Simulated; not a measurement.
Computed with an electronic-structure code, DFT PBE, scalar-relativistic, plane waves, PAW. All cells share a 420 eV cutoff and Γ-centred k meshes spaced at most about 0.3 Å⁻¹ (about 0.25 or finer for metals, 2π included). No spin polarisation.

All energies are static (0 K, no zero-point motion).

Compare these two cells of Be4ZnSe, each relaxed at this level.

A.

```yaml
crystal:
  lattice:
    - [3.76364, 0.00000, 0.00000]
    - [-1.88182, 3.25941, 0.00000]
    - [0.00000, 0.00000, 6.75464]
  atoms:
    - { symbol: Be, position: [0.33333, 0.66667, 0.50000] }
    - { symbol: Be, position: [0.33333, 0.66667, 0.00000] }
    - { symbol: Be, position: [0.00000, 0.00000, 0.35298] }
    - { symbol: Be, position: [0.00000, 0.00000, 0.64702] }
    - { symbol: Zn, position: [0.66667, 0.33333, 0.50000] }
    - { symbol: Se, position: [0.00000, 0.00000, 0.00000] }
```

B.

```yaml
crystal:
  lattice:
    - [3.23939, -1.85799, 0.00000]
    - [3.23939, 1.85799, 0.00000]
    - [-0.06500, 0.00000, 6.56814]
  atoms:
    - { symbol: Be, position: [0.62612, 0.62612, 0.20002] }
    - { symbol: Be, position: [0.26177, 0.26177, 0.40836] }
    - { symbol: Be, position: [0.26820, 0.26820, 0.71750] }
    - { symbol: Be, position: [0.60196, 0.60196, 0.54225] }
    - { symbol: Zn, position: [0.93309, 0.93309, 0.57306] }
    - { symbol: Se, position: [0.29607, 0.29607, 0.05881] }
```

Question: Which form is favoured at zero pressure, and by what margin per atom?

Answer: B is lower, by 142 meV/atom. A has space group P-6m2 (No. 187), 13.8 Å³/atom and no gap on its mesh; B has space group Cm (No. 8), 13.2 Å³/atom and no gap. The denser one is the lower, and pressure would at first widen the difference. Even the lower one lies +0.05 eV/atom against the reference forms of the elements (uncorrected), so neither is stable at this level. In A, Be on a site of symmetry -6m2 is surrounded by 3 Zn at 2.17 Å and 6 Be at 2.39 Å; around Zn lie 3 Be at 2.17 Å and 6 Be at 2.39 Å; Se has 3 Be at 2.17 Å and 2 Be at 2.38 Å; 2 more sites not described. In B, Be on its first site has 1 Be at 2.25 Å, 3 Se at 2.32–2.35 Å, 2 Be at 2.46 Å and 1 Be at 2.74 Å; around Zn lie 3 Be at 2.15–2.17 Å and 6 Be at 2.35–2.41 Å; Se is surrounded by 5 Be at 2.25–2.35 Å; 3 more sites not described. Both come from invented guesses.

Cells relaxed within their symmetry can be saddle points.
